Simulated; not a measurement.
## ZnCdSe2: which arrangement of Zn and Cd?

Level of theory: DFT PBE, scalar-relativistic, plane waves, PAW. All cells share a 420 eV cutoff and Γ-centred k meshes spaced about 0.3 Å⁻¹ or finer (0.25 for metals, 2π included). No spin polarisation.

These are static total energies at zero pressure. Each row is a relaxed arrangement of Zn and Cd on shared sites of the zinc blende type. The column n gives the unlike atoms among the 12 nearest shared sites, averaged over those sites; energies count from the lowest row.

```tsv
row	space group	source	atoms	n (of 12)	V (Å³/atom)	gap on mesh (eV)	ΔE (meV/atom)
1	R3m (No. 160)	invented	4	6.00	26.57	0.61	?
2	P-4m2 (No. 115)	invented	4	8.00	26.50	0.70	9.0
3	I-42d (No. 122)	invented	8	8.00	26.42	0.75	0.0
```

The cell of row 1:

```
CELL_PARAMETERS angstrom
2.10509 1.21537 6.92396
-2.10509 1.21537 6.92396
0.00000 -2.43074 6.92396
ATOMIC_POSITIONS crystal
Zn 0.00037 0.00037 0.00037
Cd 0.49849 0.49849 0.49849
Se 0.88123 0.88123 0.88123
Se 0.36991 0.36991 0.36991
```

Problem. Estimate the missing energy, and say where the row ranks.

Solution. 20.4 meV/atom, above row 2, the highest. It has the fewest unlike neighbours and lies highest, so they lower the energy here. Rows 2 and 3 share n and still differ by 9.0 meV/atom, so farther pairs, strain or a change of electronic state count too. Row 1: Zn is surrounded by 4 Se at 2.47–2.54 Å; Cd is surrounded by 4 Se at 2.64–2.67 Å; Se on its first site has 1 Zn at 2.47 Å and 3 Cd at 2.64 Å; Se on its second site is surrounded by 3 Zn at 2.54 Å and 1 Cd at 2.67 Å.

Kohn–Sham gaps at this level usually fall short of measured ones. The best arrangement computed on the wurtzite type lies 7 meV/atom higher than the lowest row. Only small cells were tried; in real samples the shared sites are often disordered. Some structure types and database cells were kept out of the candidates from the start, so a known form may be missing.

Timing: 12 of the runs behind this (PBE cell relaxation; inputs of 4 to 8 atoms) took 14 s to 3.4 min of wall time each (median 37 s), on one thread of Arm Neoverse V2. Launch command: `dft run input.yaml --threads 1 --pin off --max-ram 2560MiB --backend cpu --events-out ev --progress --plain --runs-dir out`. The hosts were shared with other jobs. The program was a development build.
